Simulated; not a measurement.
Theory: DFT PBE, scalar-relativistic, plane waves, PAW. Plane waves to 420 eV, an 8×8×4 mesh through Γ for the 6-atom cell and 0.10 eV Gaussian smearing; no spin polarisation.

The zero of energy is the elements' standard structures at the same level; no fitted shifts are applied. The references include grey tin.

Q: Propose a candidate for a tetragonal metal made of Au, Ba and Sn, with a formation energy near −0.26 eV/atom and about 32 Å³ per atom, in a cell of 6 atoms.

A: BaSn4Au, space group P4/mmm (No. 123). Around Ba lie 8 Sn at 3.64 Å and 4 Ba at 4.54 Å; Sn is surrounded by 2 Au at 2.90 Å, 4 Sn at 3.21 Å, 1 Sn at 3.62 Å and 2 Ba at 3.64 Å; around Au lie 8 Sn at 2.90 Å.

```xyz
6
Lattice="4.5445 0.0000 0.0000 0.0000 4.5445 0.0000 0.0000 0.0000 9.3013" Properties=species:S:1:pos:R:3 pbc="T T T"
Ba    2.2722    2.2722    0.0000
Sn    0.0000    2.2722    2.8430
Sn    2.2722    0.0000    2.8430
Sn    0.0000    2.2722    6.4583
Sn    2.2722    0.0000    6.4583
Au    0.0000    0.0000    4.6507
```

The volume per atom is 32.02 Å³ and the density is 6.99 g/cm³. The formation energy is −0.26 eV/atom and the gap on the 8×8×4 mesh of the 6-atom cell is 0 eV (a metal).

It was reached by relaxing an invented guess, and it needn't be the stable form of this composition. Other answers may fit too; this one was computed.

Spin–orbit coupling, which can matter for Au, is left out. Symmetry constrained the relaxation, so the result can be a saddle point. Another cell of BaSn4Au relaxed alike, in P6/mmm, lies 23 meV/atom lower, so this cell isn't the stable form at this level.

Wall time of the runs with 6 atoms in the input, where recorded: PBE single point, 6.3 s; PBE cell relaxation (3 runs), 49 s to 3.5 min each. They ran on one thread of Arm Neoverse V2. Launch command: `dft run input.yaml --threads 1 --pin off --max-ram 2560MiB --backend cpu --events-out ev --progress --plain --runs-dir out`. Each time covers all that its run computed. The hosts were shared with other jobs. The program was a development build.
